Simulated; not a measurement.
**Hf₄CuSi₄: reading a single point**

```
CELL_PARAMETERS angstrom
5.11104 0.00000 0.00000
1.32824 -3.45022 0.00000
0.00000 0.00000 18.39999
ATOMIC_POSITIONS crystal
Hf 0.49716 0.56670 0.38815
Hf 0.93136 0.94625 0.26035
Hf 0.29166 0.21984 0.04668
Hf 0.48975 0.63929 0.18926
Cu 0.90811 0.90758 0.12762
Si 0.04038 0.32264 0.38232
Si 0.27839 0.29250 0.29268
Si 0.73313 0.53879 0.04888
Si 0.13068 0.29505 0.18296
```

Single point with r2SCAN, no spin polarisation. Cutoff 500 eV, PAW datasets, 4×5×1 Γ-centred k mesh, fermi-dirac filling (width 0.1 eV).

Problem. Give the Bader charges.

Solution. Bader charges in e: Hf +1.16 to +1.39, Cu -0.62, Si -1.18 to -0.29. In the mean Hf gives up most and Si takes most. There are 2 density maxima away from the nuclei.

Problem. What happens at the Fermi level?

Solution. It is a metal, with about 6.3 states/eV a cell as the mean within 0.25 eV of the Fermi level, mostly Hf d (69 %) and Si p (17 %).

Problem. Where is the largest force?

Solution. The largest is on Hf2: 7.45 eV/Å, components (-3.95, 0.11, 6.32). It makes 148° with the line to a nearest neighbour, Si9 at 2.38 Å, pointing away from it.

Problem. Is it stable against the elements?

Solution. 0.26 eV an atom against the elements' usual phases (free molecules for gases, crystals otherwise, with no correction for O₂ or N₂), so at this geometry it isn't bound against them. Relaxing would lower it.

Origin: a slab in vacuum, so it need not be a known compound. Caveats: the exchange-correlation potential is rough where the density is thin; the k mesh is coarse if the cell is a metal; atoms or cell far from equilibrium; stress is the mean over slab and vacuum.

Cost: the run behind this (9 atoms in its input) took 4.4 min of wall time on 2 threads (processor not recorded). The program was a development build.
